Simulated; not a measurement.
Level of theory: DFT PBE, scalar-relativistic, plane waves, PAW. Settings: cutoff 420 eV, Γ-centred meshes spaced at most about 0.3 Å⁻¹, and about 0.25 Å⁻¹ or finer for metals (2π included), Gaussian smearing. No spin polarisation.

Temperature and zero-point effects are left out.

Question: Order these relaxed structures of BiP by energy, lowest first, with the energy over the lowest of them.
A.

```cif
data_structure
_symmetry_space_group_name_H-M 'P6_3mc'
_symmetry_Int_Tables_number 186
_cell_length_a 4.9051
_cell_length_b 4.9051
_cell_length_c 6.1734
_cell_angle_alpha 90.000
_cell_angle_beta 90.000
_cell_angle_gamma 120.000
_cell_volume 128.63
loop_
_atom_site_label
_atom_site_type_symbol
_atom_site_symmetry_multiplicity
_atom_site_Wyckoff_symbol
_atom_site_fract_x
_atom_site_fract_y
_atom_site_fract_z
_atom_site_occupancy
Bi1 Bi 2 b 0.33333 0.66667 0.40577 1
P1 P 2 b 0.33333 0.66667 0.96737 1
```

B.

```cif
data_structure
_symmetry_space_group_name_H-M 'P4_2/mmc'
_symmetry_Int_Tables_number 131
_cell_length_a 3.9329
_cell_length_b 3.9329
_cell_length_c 7.7990
_cell_angle_alpha 90.000
_cell_angle_beta 90.000
_cell_angle_gamma 90.000
_cell_volume 120.63
loop_
_atom_site_label
_atom_site_type_symbol
_atom_site_symmetry_multiplicity
_atom_site_Wyckoff_symbol
_atom_site_fract_x
_atom_site_fract_y
_atom_site_fract_z
_atom_site_occupancy
Bi1 Bi 2 c 0.00000 0.50000 0.00000 1
P1 P 2 f 0.50000 0.50000 0.25000 1
```

C.

```cif
data_structure
_symmetry_space_group_name_H-M 'Cmcm'
_symmetry_Int_Tables_number 63
_cell_length_a 4.7621
_cell_length_b 11.2782
_cell_length_c 4.4561
_cell_angle_alpha 90.000
_cell_angle_beta 90.000
_cell_angle_gamma 90.000
_cell_volume 239.33
loop_
_atom_site_label
_atom_site_type_symbol
_atom_site_symmetry_multiplicity
_atom_site_Wyckoff_symbol
_atom_site_fract_x
_atom_site_fract_y
_atom_site_fract_z
_atom_site_occupancy
Bi1 Bi 4 c 0.00000 0.24424 0.25000 1
P1 P 4 c 0.00000 0.47967 0.25000 1
```

Answer: A (0 meV/atom), C (106 meV/atom), B (277 meV/atom). Forms: A wurtzite type, P6_3mc; C Cmcm; B P4_2/mmc. Counting P atoms around Bi (those within 1.25 times the shortest such distance or 1.15 times the sum of covalent radii): A has Bi 4; C has Bi 1; B has Bi 4. C holds P–P chains (shortest 2.27 Å) (bonds between like non-metal atoms; other contacts aren't counted). All come from invented guesses. The lowest form computed isn't among them: it has space group Cmcm (No. 63), 26.3 Å³/atom and lies 106 meV/atom below the best shown. Even the lowest of the cells shown lies +0.19 eV/atom against the elements.

Spin–orbit coupling, which can matter for Bi, is left out. Cells relaxed within their symmetry can be saddle points. Some structure types and database cells were kept out of the candidates from the start, so a known form may be missing.
